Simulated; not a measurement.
Computed with an electronic-structure code, DFT PBE, scalar-relativistic, plane waves, PAW. Several structures of Lu3AlAs4 from a search were relaxed, and the powder pattern of one of them was computed from 10° to 70° in 2θ (λ = 1.5406 Å).

Cu Kα1 powder pattern (kinematic, no thermal factors).
| 2θ (°) | relative intensity |
| --- | --- |
| 17.95 | 14 |
| 25.49 | 16 |
| 31.35 | 24 |
| 36.35 | 100 |
| 40.82 | 10 |
| 44.92 | 8 |
| 48.74 | 6 |
| 52.35 | 14 |
| 55.80 | 8 |
| 59.10 | 15 |
| 62.30 | 6 |
| 65.41 | 27 |
| 68.44 | 7 |

Question: Which structure gives it?
A. Space group Cmmm (No. 65), orthorhombic, a = 7.917 Å, b = 11.355 Å, c = 3.953 Å. Around Lu on a site of symmetry 2/m lie 6 As at 2.80–2.84 Å; Al has 6 As at 2.69–2.80 Å; around As on a site of symmetry 2mm lie 2 Al at 2.69 Å and 4 Lu at 2.84–2.91 Å; 2 more sites not described.
B. Space group I4/mmm (No. 139), tetragonal, a = 5.651 Å, c = 11.235 Å. Lu on a site of symmetry -4m2 has 6 As at 2.81–2.83 Å; Al has 6 As at 2.70–2.83 Å; As on a site of symmetry mmm is surrounded by 4 Lu at 2.81–2.83 Å and 2 Al at 2.83 Å; 2 more sites not described.
C. Space group I-43m (No. 217), cubic, a = 6.984 Å. Lu is surrounded by 4 As at 2.89 Å, 4 As at 3.23 Å, 2 Al at 3.49 Å and 4 Lu at 3.49 Å; Al has 4 As at 2.51 Å and 6 Lu at 3.49 Å; As has 1 Al at 2.51 Å, 3 Lu at 2.89 Å and 3 Lu at 3.23 Å.

Answer: C. Its strongest line, at 2θ = 36.35°, has d = λ/(2 sin θ) = 2.469 Å and is the (2 2 0) reflection of the conventional I-43m cell with a = 6.984 Å. The others have their strongest lines at 31.6° (I4/mmm); 32.0° (Cmmm). In energy it lies 133 meV/atom above the lowest of those shown.

These are computed cells and needn't be stable.

Cost: 3 of the runs behind this (PBE cell relaxation; inputs of 8 atoms) took 2.3 to 7.7 min of wall time each, on one thread of Arm Neoverse V1. Launch command: `dft run input.yaml --threads 1 --pin off --max-ram 2560MiB --backend cpu --events-out ev --progress --plain --runs-dir out`. The hosts were shared, and the program was a development build.
